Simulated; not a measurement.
Level of theory: DFT PBE+D3(BJ), scalar-relativistic, plane waves, PAW. All cells share a 420 eV cutoff and Γ-centred k meshes spaced at most about 0.3 Å⁻¹ (about 0.25 or finer for metals, 2π included). No spin polarisation.

These are static total energies at zero pressure.

Two forms of HCl₄ were relaxed alike.

1.

```xyz
5
Lattice="4.4484 0.0000 0.0000 0.0000 4.4484 0.0000 0.0000 0.0000 4.4484" Properties=species:S:1:pos:R:3 pbc="T T T"
H     0.0000    0.0000    0.0000
Cl    1.0901    1.0901    1.0901
Cl    3.3583    3.3583    1.0901
Cl    1.0901    3.3583    3.3583
Cl    3.3583    1.0901    3.3583
```

2.

```xyz
5
Lattice="-2.8820 2.8820 2.8820 2.8820 -2.8820 2.8820 2.8820 2.8820 -2.8820" Properties=species:S:1:pos:R:3 pbc="T T T"
H     0.0000    0.0000    0.0000
Cl    1.0858    1.0858    1.0858
Cl   -1.7962    1.7962    1.7962
Cl    1.7962    1.7962   -1.7962
Cl    1.7962   -1.7962    1.7962
```

**Question.** Which would you expect to be lower, and how large is the difference?

**Answer.** They are level within the accuracy (2 meV/atom apart, with cell 1 the lower in these runs). Cell 1 has space group P-43m (No. 215), 17.6 Å³/atom and no gap on its mesh; cell 2 has space group I-43m (No. 217), 19.1 Å³/atom and no gap. Counting Cl atoms around H (those within 1.25 times the shortest such distance or 1.15 times the sum of covalent radii, 1.27 where that leaves under three), cell 1 and cell 2 both have H 4. Even the lower one lies +0.41 eV/atom against the reference forms of the elements (uncorrected), so neither is stable at this level. Both come from invented guesses. The lowest form computed isn't among them: it has space group I4/mmm (No. 139), 20.6 Å³/atom and lies 168 meV/atom below the best shown.

For metals, differences of a few meV/atom aren't resolved. In P-43m, I-43m an odd number of electrons in the primitive cell allows no gap without spin; a larger cell or a magnetic state could open one. With hydrogen, zero-point motion can shift such differences by 10 meV/atom or more. A magnetic state wasn't ruled out in cells without spin, among them P-43m, I-43m. Cells relaxed within their symmetry can be saddle points. Some candidate types were left out of the draw beforehand, so a known form may be missing.
